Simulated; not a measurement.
# LaIn3 (AuCu3 type): a single-point run

Wanted: a converged single-point run for LaIn3 (AuCu3 type), and a check of what comes out. The structure is shown as the input types it.

Program: an electronic-structure code. Level of theory: DFT PBE, scalar-relativistic, plane waves, PAW. These are calculated values, not measurements.

2 further runs of the same task are left out: 1 that didn't finish, 1 set aside as unsound or not needed. Runs told in other sessions of the task aren't counted.

**1. The starting structure**

Symmetry: Pm-3m, No. 221, cubic system. Conventional cell: a = 4.796 Å, b = 4.796 Å, c = 4.796 Å, α = 90.00°, β = 90.00°, γ = 90.00°. Around La (site symmetry m-3m) lie 12 In at 3.39 Å. Around In (site symmetry 4/mmm) lie 4 La at 3.39 Å and 8 In at 3.39 Å.

Coordinates:

```cif
data_structure
_symmetry_space_group_name_H-M 'Pm-3m'
_symmetry_Int_Tables_number 221
_cell_length_a 4.7961
_cell_length_b 4.7961
_cell_length_c 4.7961
_cell_angle_alpha 90.000
_cell_angle_beta 90.000
_cell_angle_gamma 90.000
_cell_volume 110.33
loop_
_atom_site_label
_atom_site_type_symbol
_atom_site_symmetry_multiplicity
_atom_site_Wyckoff_symbol
_atom_site_fract_x
_atom_site_fract_y
_atom_site_fract_z
_atom_site_occupancy
La1 La 1 a 0.00000 0.00000 0.00000 1
In1 In 3 c 0.00000 0.50000 0.50000 1
```

**2. Running it**

The input, input.yaml:

```yaml
crystal:
  lattice:
    - [4.7961345029, 0.0, 0.0]
    - [0.0, 4.7961345029, 0.0]
    - [0.0, 0.0, 4.7961345029]
  atoms:
    - { symbol: La, position: [0.0, 0.0, 0.0] }
    - { symbol: In, position: [0.0, 0.5, 0.5] }
    - { symbol: In, position: [0.5, 0.5, 0.0] }
    - { symbol: In, position: [0.5, 0.0, 0.5] }
basis:
  ecutwfc: 420
  ecutrho_ratio: 4
kpoints:
  mp_grid: { grid: [8, 8, 8] }
hamiltonian:
  xc: pbe
scf:
  occupations: { method: gaussian, width: 0.05 }
  mixing: { algorithm: anderson, beta: 0.001, ndim: 1 }
  max_iter: 50
output:
  forces: true
  stress: true
```

The run is started by

```
$ dft run input.yaml --threads 2 --pin off --max-ram 2662MiB --backend cpu --events-out ev --progress --plain --runs-dir out
```

What happens when this is run?

This run ends as converged. Convergence says nothing about whether the input makes sense.

Look at the input: scf.mixing.algorithm is anderson; scf.mixing.beta is 0.001; scf.mixing.ndim is 1. What could go wrong: mixing too weak. The residual crept for many cycles and then fell at once, which so weak a step can't do by itself: the program changed its mixing. Several mixing settings were changed at once, so this run can't tell how much each is to blame.

Run again and compare: delete scf.mixing.algorithm, scf.mixing.beta and scf.mixing.ndim (the default then holds).

Cost: of two timed runs behind this (inputs of 4 atoms), the shorter took 4 s of wall time and the longer 25 s, on 2 threads of Arm Neoverse V1. For example: PBE single point, 4 s. The hosts were shared, and the program was a development build.
